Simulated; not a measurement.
The calculation used an electronic-structure code, DFT PBE, scalar-relativistic, plane waves, PAW. All cells share a 420 eV cutoff and Γ-centred k meshes spaced at most about 0.3 Å⁻¹ (about 0.25 or finer for metals, 2π included). No spin polarisation.

Each guess is relaxed in cell and atoms at zero pressure, on a coarse mesh first where it starts far from rest and then on a converged one. The steps can't lower the symmetry of the start, but it can rise. Energies are static (0 K, no zero-point motion).

Two unrelaxed guesses for CaHf3O2:

A.

```xyz
6
Lattice="4.9877 0.0000 0.0000 -2.4938 4.3194 0.0000 0.0000 0.0000 5.3868" Properties=species:S:1:pos:R:3 pbc="T T T"
Ca    0.0000    0.0000    2.6934
Hf    1.2469    2.1597    0.0000
Hf   -1.2469    2.1597    0.0000
Hf    2.4938    0.0000    0.0000
O     2.4939    1.4398    4.3156
O     0.0000    2.8796    1.0712
```

B.

```xyz
6
Lattice="5.6053 0.0000 0.0000 -2.8026 4.8543 0.0000 0.0000 0.0000 3.3450" Properties=species:S:1:pos:R:3 pbc="T T T"
Ca    0.0000    0.0000    0.0000
Hf    2.8027    0.0000    1.6725
Hf    1.4013    2.4272    1.6725
Hf   -1.4013    2.4272    1.6725
O     0.0000    3.2362    0.0000
O     2.8027    1.6181    0.0000
```

Question: Which guess leads to the lower structure, and by how much?

Answer: A ends lower, by 144 meV/atom. A: P-3m1 at 19.3 Å³/atom → P6/mmm at 22.6 Å³/atom; B: P6/mmm at 15.2 Å³/atom → P6/mmm at 16.9 Å³/atom. Counting O atoms around Ca and Hf (those within 1.25 times the shortest such distance or 1.15 times the sum of covalent radii, 1.27 where that leaves under three; the shortest distance is added where it exceeds 1.18 times the sum of covalent radii), the end of A has Ca 12 from 4.3 Å, Hf 2 and the end of B has Ca 6 from 3.7 Å, Hf 4. End of A. Conventional cell: a = 7.003 Å, c = 3.193 Å. Around Ca lie 2 Ca at 3.19 Å and 12 Hf at 3.85 Å; Hf is surrounded by 2 O at 2.02 Å, 2 Hf at 3.19 Å, 4 Hf at 3.50 Å, 4 O at 3.78 Å and 4 Ca at 3.85 Å; O has 3 Hf at 2.02 Å. End of B. Conventional cell: a = 6.386 Å, c = 2.877 Å. Around Ca lie 2 Ca at 2.88 Å and 12 Hf at 3.50 Å; around Hf lie 4 O at 2.34 Å, 2 Hf at 2.88 Å, 4 Hf at 3.19 Å and 4 Ca at 3.50 Å; O has 6 Hf at 2.34 Å and 2 O at 2.88 Å.

Ends held by symmetry can be saddle points. Neither end is the lowest form computed: that has space group P-3m1 (No. 164) and lies 23 meV/atom below the better end. These runs have no spin–orbit coupling, which can matter for Hf. Some candidate types were left out of the draw beforehand, so a known form may be missing.
